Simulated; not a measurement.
## 5 guesses for GaIr and where they end

Theory: DFT PBE, scalar-relativistic, plane waves, PAW. Settings: cutoff 420 eV, Γ-centred meshes spaced at most about 0.3 Å⁻¹, and about 0.25 Å⁻¹ or finer for metals (2π included), Gaussian smearing. Collinear spin in cells that started with moments and kept them past the coarse steps, no spin elsewhere.

Each guess was relaxed in cell and atoms at zero pressure, within the symmetry of its start. All energies are static (0 K, no zero-point motion). Coordination counts all near atoms (those within 1.25 times the shortest distance at each site; a plus sign parts nearer from farther groups).

| guess | made from | start group | V start (Å³/atom) | end group | V end (Å³/atom) | coordination at the end | gap on mesh (eV) | E over the lowest end (meV/atom) |
| --- | --- | --- | --- | --- | --- | --- | --- | --- |
| 1 | random cell | P4/mmm | 29.7 | P4/mmm | 17.5 | Ga 6, Ir 6 | 0 | 840 |
| 2 | KCl type | Fm-3m | 15.6 | Fm-3m (rock salt) | 16.3 | Ga 6, Ir 6 | 0 | 548 |
| 3 | GaAs type | F-43m | 18.4 | ? | ? | ? | ? | ? |
| 4 | random cell | P6/mmm | 15.9 | P6/mmm | 16.4 | Ga 8, Ir 8 | 0 | 623 |
| 5 | LaIn type | Pm-3m | 17.9 | Pm-3m (caesium chloride) | 14.3 | Ga 8+6, Ir 8+6 | 0 | 0 |

Guess 3 as it starts:

```
Ga Ir
1.0
     0.00000    2.63798    2.63798
     2.63798    0.00000    2.63798
     2.63798    2.63798    0.00000
Ga Ir
1 1
Direct
  0.25000 0.25000 0.25000
  0.00000 0.00000 0.00000
```

Question: Fill in the missing row: what does this guess relax into, and where does it rank?

Answer: It ends in the zinc blende type, space group F-43m (No. 216), with a = 5.592 Å, 21.9 Å³/atom and a gap of 0.08 eV. It lies 0.93 eV/atom over the lowest end, above guess 1 and so the highest of the set. Counting all near atoms, this end has Ga 4, Ir 4 and the lowest (guess 5) has Ga 8+6, Ir 8+6.

```
Ga Ir
1.0
     0.00000    2.79605    2.79605
     2.79605    0.00000    2.79605
     2.79605    2.79605    0.00000
Ga Ir
1 1
Direct
  0.25000 0.25000 0.25000
  0.00000 0.00000 0.00000
```

Energies over the elements count from the elements' standard structures at the same level, with no fitted energy shifts.

Question: Is the lowest end bound against the elements?

Answer: Yes: its formation energy is −0.36 eV/atom. A negative formation energy is needed for stability but isn't enough: competing phases decide.

These runs have no spin–orbit coupling, which can matter for Ir. Kohn–Sham gaps at this level usually fall short of measured ones. Cells relaxed within their symmetry can be saddle points. The part of the Crystallography Open Database at hand lists GaIr in space group No. 221; sharing a group (Pm-3m) doesn't make a cell the listed structure. Some types were kept out of the candidates beforehand, so the set may lack a known form.

Timing: 5 of the runs behind this (PBE cell relaxation; inputs of 2 atoms) took 32 s to 7.8 min of wall time each (median 47 s), on one thread of Intel Xeon at 2.5 GHz (Skylake/Cascade Lake). Launch command: `dft run input.yaml --threads 1 --pin off --max-ram 2560MiB --backend cpu --events-out ev --progress --plain --runs-dir out`. The hosts were shared with other jobs. The program was a development build.
